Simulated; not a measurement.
The calculation used DFT PBE, scalar-relativistic, plane waves, PAW, and for the lanthanide a 4f-in-core norm-conserving potential. All cells share a 690 eV cutoff and Γ-centred k meshes spaced at most about 0.3 Å⁻¹ (about 0.25 or finer for metals, 2π included). No spin polarisation.

Each guess is relaxed in cell and atoms at zero pressure, on a coarse mesh first where it starts far from rest and then on a converged one. The steps can't lower the symmetry of the start, but it can rise. Energies are static (0 K, no zero-point motion).

Two unrelaxed guesses for Sm₄TaI:

A.

```yaml
crystal:
  lattice:
    - [5.17519, 0.00000, 0.00000]
    - [0.00000, 5.17519, 0.00000]
    - [0.00000, 0.00000, 7.76138]
  atoms:
    - { symbol: Sm, position: [0.00000, 0.50000, 0.28187] }
    - { symbol: Sm, position: [0.50000, 0.00000, 0.28187] }
    - { symbol: Sm, position: [0.00000, 0.50000, 0.71813] }
    - { symbol: Sm, position: [0.50000, 0.00000, 0.71813] }
    - { symbol: Ta, position: [0.50000, 0.50000, 0.00000] }
    - { symbol: I, position: [0.50000, 0.50000, 0.50000] }
```

B.

```yaml
crystal:
  lattice:
    - [0.00000, 4.51349, 4.51349]
    - [4.51349, 0.00000, 4.51349]
    - [4.51349, 4.51349, 0.00000]
  atoms:
    - { symbol: Sm, position: [0.62495, 0.12502, 0.12502] }
    - { symbol: Sm, position: [0.12502, 0.12502, 0.12502] }
    - { symbol: Sm, position: [0.12502, 0.62495, 0.12502] }
    - { symbol: Sm, position: [0.12502, 0.12502, 0.62495] }
    - { symbol: Ta, position: [0.50000, 0.50000, 0.50000] }
    - { symbol: I, position: [0.75000, 0.75000, 0.75000] }
```

Question: Which guess leads to the lower structure, and by how much?

Answer: A ends lower, by 0.38 eV/atom. A: P4/mmm at 34.6 Å³/atom → P4/mmm at 33.7 Å³/atom; B: F-43m at 30.6 Å³/atom → F-43m at 29.9 Å³/atom. Counting Sm or Ta atoms around I (for each partner element, those within 1.25 times its shortest distance or 1.15 times the sum of covalent radii, where it is the nearest in units of that sum or under 1.3; a plus sign parts groups by distance over the sum of covalent radii), the end of A has I 8+2 and the end of B has I 12+4. End of A. Conventional cell: a = 5.265 Å, c = 7.301 Å. Sm is surrounded by 2 Ta at 3.13 Å, 2 I at 3.28 Å, 1 Sm at 3.38 Å and 5 Sm at 3.72–3.92 Å; Ta is surrounded by 8 Sm at 3.13 Å and 2 I at 3.65 Å; I has 8 Sm at 3.28 Å and 2 Ta at 3.65 Å. End of B. Conventional cell: a = 8.954 Å. Sm is surrounded by 6 Sm at 3.09–3.25 Å, 3 Ta at 3.70 Å and 3 I at 3.72 Å; Ta has 12 Sm at 3.70 Å and 4 I at 3.88 Å; I has 12 Sm at 3.72 Å and 4 Ta at 3.88 Å.

Ends held by symmetry can be saddle points. Neither end is the lowest form computed: that has space group P4/mmm (No. 123) and lies 127 meV/atom below the better end. Even the lowest of the cells shown lies +0.33 eV/atom against the elements. These runs have no spin–orbit coupling, which can matter for I and Ta. Some types were kept out of the candidates beforehand, so the set may lack a known form.

The lanthanide is trivalent by construction, without f bands, f moments or other valences. The reference runs of the other elements, and any phases without the lanthanide, used 420 eV, which shifts energies against them by under 10 meV/atom. The lanthanide's reference is the lowest of its hcp, dhcp and fcc cells.
